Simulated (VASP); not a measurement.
Base run

VASP input. INCAR
```
ISMEAR = -1
SIGMA = 0.1
ISIF = 2
LHFCALC = .TRUE.
GGA = PE
HFSCREEN = 0.20787
NBANDS = 16
LASPH = .TRUE.
LMAXMIX = 4
NELM = 60
LREAL = .FALSE.
EDIFF = 1E-8
ALGO = Normal
PREC = Accurate
ENCUT = 520.0
ISTART = 1
ICHARG = 0
NELMIN = 4
```

KPOINTS
```
mesh
0
Gamma
4 4 4
0 0 0
```

POSCAR
```
TaC
1.0
     0.000000    2.240000    2.240000
     2.240000    0.000000    2.240000
     2.240000    2.240000    0.000000
Ta C
1 1
Direct
  0.007732 0.007732 0.007732
  0.500000 0.500000 0.500000
```

Potentials (PBE.64), in the order of POSCAR: Ta_pv C

The WAVECAR comes from an earlier, cheaper step on the same cell.

VASP prints the stress at a fixed plane-wave basis, so it holds the Pulay stress of this cutoff.

It gives a pressure of -5.92 GPa and an rms force of 0.532 eV/Å.

Problem. What changes with LREAL = Auto in place of reciprocal-space projectors?

Solution. The pressure rises by 0.10 GPa, the forces move by 0.3 meV/Å (rms), and the free energy changes by -0.26 meV/atom.

Problem. What changes with PRECFOCK = Fast?

Solution. The pressure doesn't move by more than 0.01 GPa, the forces move by 0.5 meV/Å (rms), and the free energy changes by +0.08 meV/atom.

Problem. What changes with HFRCUT = -1?

Solution. The pressure rises by 0.07 GPa, the forces move by 5.7 meV/Å (rms), and the free energy changes by +2.49 meV/atom.

The k-mesh is coarse, so these values belong to this mesh and can lie far from the converged ones. Potentials made with PBE were used with another functional.

Run times: 4 timed runs behind this (inputs of 2 atoms) took 1.7 to 6.5 min of wall time each, on one MPI rank (processor not recorded). Launch command: `vasp_std`. The hosts were shared with other jobs.
